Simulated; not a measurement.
Computed with DFT PBE, scalar-relativistic, plane waves, PAW. Plane waves to 420 eV, a 6×6×6 mesh through Γ for the 10-atom cell and 0.10 eV Gaussian smearing; no spin polarisation.

Formation energies are uncorrected and refer to the elements' standard structures at the same level (N₂ as a molecule).

Q: Propose a candidate for an orthorhombic metal with formula Hf4N, with a formation energy near −0.74 eV/atom and a density near 12.95 g/cm³, in a cell of 10 atoms.

A: Hf4N, space group Cmce (No. 64). Around Hf on a site of symmetry m lie 1 N at 2.24 Å and 12 Hf at 3.16–3.32 Å; around Hf on a site of symmetry 2 lie 2 N at 2.23 Å and 12 Hf at 3.10–3.32 Å; N has 6 Hf at 2.23–2.24 Å.

```yaml
crystal:
  lattice:
    - [3.20809, -5.64021, 0.00000]
    - [3.20809, 5.64021, 0.00000]
    - [0.00000, 0.00000, 5.15902]
  atoms:
    - { symbol: Hf, position: [0.83385, 0.16615, 0.76093] }
    - { symbol: Hf, position: [0.16615, 0.83385, 0.23907] }
    - { symbol: Hf, position: [0.33385, 0.66615, 0.73907] }
    - { symbol: Hf, position: [0.66615, 0.33385, 0.26093] }
    - { symbol: Hf, position: [0.67353, 0.82647, 0.25000] }
    - { symbol: Hf, position: [0.17353, 0.32647, 0.25000] }
    - { symbol: Hf, position: [0.82647, 0.67353, 0.75000] }
    - { symbol: Hf, position: [0.32647, 0.17353, 0.75000] }
    - { symbol: N, position: [0.00000, 0.00000, 0.00000] }
    - { symbol: N, position: [0.50000, 0.50000, 0.50000] }
```

| Quantity | Value |
| --- | --- |
| Volume per atom | 18.67 Å³ |
| Density | 12.95 g/cm³ |
| Energy over the elements | −0.74 eV/atom |
| Gap on the 6×6×6 mesh of the 10-atom cell | 0 eV (a metal) |

The structure comes from a proposed guess, relaxed at this level; another structure or a mixture of phases may lie lower. Other answers may fit too; this one was computed.

Spin–orbit coupling, which can matter for Hf, is left out. A later test with randomly moved atoms came back to the same energy, though modes that don't fit the test's cell weren't probed.

Run times: of two of the runs behind this (PBE cell relaxation; inputs of 10 atoms), the shorter needed 25 s of wall time and the longer 2.1 min, on one thread of AMD EPYC 9R45 (Zen 5). Launch command: `dft run input.yaml --threads 1 --pin off --max-ram 2560MiB --backend cpu --events-out ev --progress --plain --runs-dir out`. The hosts were shared, and the program was a development build.
